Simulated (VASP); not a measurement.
A VASP 6.6.1 single-point calculation on ZrS₂

INCAR

```
NELM = 98
LCHARG = .FALSE.
LWAVE = .FALSE.
LDAUU = 4 4 4
ISIF = 2
GGA = CA
EDIFF = 1E-7
NSW = 0
SIGMA = 0.01
NBANDS = 19
IBRION = -1
LDAU = .TRUE.
ISMEAR = 0
LASPH = .TRUE.
LDAUL = 2 2 2
PREC = Accurate
ENCUT = 520
LREAL = .FALSE.
LDAUTYPE = 2
```

KPOINTS

```
KPOINTS created by Atomic Simulation Environment
0
Gamma
12 12 4
0 0 0
```

POSCAR

```
Zr S
 1.0000000000000000
     3.6743990824567114   -0.0000000000291475    0.0000000000000000
    -1.8371995412031135    3.1821229490643184    0.0000000000000000
     0.0000000000000000    0.0000000000000000    5.8568562771081467
 Zr  S
   1   2
Cartesian
  0.0000000000000000 -0.0000000000000000 -0.0000000000000000
  0.0000000000168281  2.1214152993664959  1.4421481278887305
  1.8371995412367694  1.0607076496686745  4.4147081492194165
```

The recommended LDA PAW datasets give the neutral cell 24 valence electrons.

Command

```
mpirun -np 1 vasp_std
```

OSZICAR

```
N       E                     dE             d eps       ncg     rms          rms(c)
DAV:   1     0.165674898418E+03    0.16567E+03   -0.11895E+04  2622   0.116E+03
DAV:   2    -0.139742338539E+02   -0.17965E+03   -0.17512E+03  3389   0.276E+02
DAV:   3    -0.234832629396E+02   -0.95090E+01   -0.94659E+01  4352   0.581E+01
DAV:   4    -0.236788975299E+02   -0.19563E+00   -0.19523E+00  3762   0.758E+00
DAV:   5    -0.236843579914E+02   -0.54605E-02   -0.54590E-02  3910   0.105E+00    0.145E+01
DAV:   6    -0.211664751530E+02    0.25179E+01   -0.66038E+00  3003   0.150E+01    0.753E+00
DAV:   7    -0.210546396873E+02    0.11184E+00   -0.71169E-01  3764   0.453E+00    0.365E+00
DAV:   8    -0.210381953752E+02    0.16444E-01   -0.10104E-01  3121   0.188E+00    0.675E-01
DAV:   9    -0.210370314007E+02    0.11640E-02   -0.16669E-02  3400   0.741E-01    0.443E-01
DAV:  10    -0.210369418873E+02    0.89513E-04   -0.42725E-03  3159   0.430E-01    0.142E-01
DAV:  11    -0.210367750790E+02    0.16681E-03   -0.96194E-04  3272   0.180E-01    0.509E-02
DAV:  12    -0.210367770462E+02   -0.19672E-05   -0.75132E-05  3051   0.496E-02    0.188E-02
DAV:  13    -0.210367764820E+02    0.56422E-06   -0.88741E-06  3285   0.191E-02    0.105E-02
DAV:  14    -0.210367763337E+02    0.14828E-06   -0.76363E-07  3266   0.591E-03    0.301E-03
DAV:  15    -0.210367763353E+02   -0.15616E-08   -0.28869E-08  1776   0.112E-03
   1 F= -.21036776E+02 E0= -.21036776E+02  d E =-.348451-163
```

It converged. Results: gap between bands v and c on the k mesh 1.17 eV; least direct gap on the k mesh 1.96 eV; pressure 0.0 GPa; largest force 0.13 eV/Å. Band v is the last that the valence electrons fill when counted band by band, and c is the next.

Problem. Find the fault in these files.

Solution. Wrong count of Hubbard values. On sound settings LDA gives a gap of 0.75 eV on its mesh and a pressure of -4.0 GPa for the intended cell. This run's energy (σ→0) differs from it by 771 meV an atom.

Timing: the VASP run behind this (3 atoms in its input) needed 33 s (wall time) on one MPI rank of Intel Xeon 6975P-C. The host was shared, so the time is rough.
